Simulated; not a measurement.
Level of theory: DFT PBE, scalar-relativistic, plane waves, PAW. Settings: cutoff 420 eV, Γ-centred meshes spaced at most about 0.3 Å⁻¹ (2π included), Gaussian smearing. No spin polarisation.

Temperature and zero-point effects are left out.

Two relaxed structures of Cd4SeS3:

A.

```xyz
8
Lattice="5.9920 0.0000 0.0000 0.0000 5.9920 0.0000 0.0000 0.0000 5.9920" Properties=species:S:1:pos:R:3 pbc="T T T"
Cd    1.4637    4.5283    1.4637
Cd    1.4637    1.4637    4.5283
Cd    4.5283    4.5283    4.5283
Cd    4.5283    1.4637    1.4637
Se    2.9960    2.9960    2.9960
S     2.9960    0.0000    0.0000
S     0.0000    0.0000    2.9960
S     0.0000    2.9960    0.0000
```

B.

```xyz
8
Lattice="4.2418 0.0000 0.0000 0.0000 4.2418 0.0000 0.0000 0.0000 11.9615" Properties=species:S:1:pos:R:3 pbc="T T T"
Cd    2.1209    0.0000    7.4354
Cd    0.0000    2.1209   10.3535
Cd    2.1209    0.0000    1.6080
Cd    0.0000    2.1209    4.5261
Se    0.0000    0.0000    0.0000
S     2.1209    2.1209    3.0689
S     0.0000    0.0000    5.9807
S     2.1209    2.1209    8.8926
```

Task: Which placement of the atoms is lower in energy, and by how much?

Result: They are level within the accuracy (under 1 meV/atom apart). The two share one framework of sites and differ in which element sits where. A has Se and S ordered on zinc blende sites, space group P-43m (No. 215), 26.9 Å³/atom and a gap of 0.87 eV on its mesh; B has Se and S ordered on zinc blende sites, space group P-4m2 (No. 115), 26.9 Å³/atom and a gap of 0.84 eV. Counting S or Se atoms around Cd (for each partner element, those within 1.25 times its shortest distance or 1.15 times the sum of covalent radii, where it is the nearest in units of that sum or under 1.3), A and B both have Cd 4. Both come from invented guesses.

Kohn–Sham gaps at this level usually fall short of measured ones. Cells relaxed within their symmetry can be saddle points.
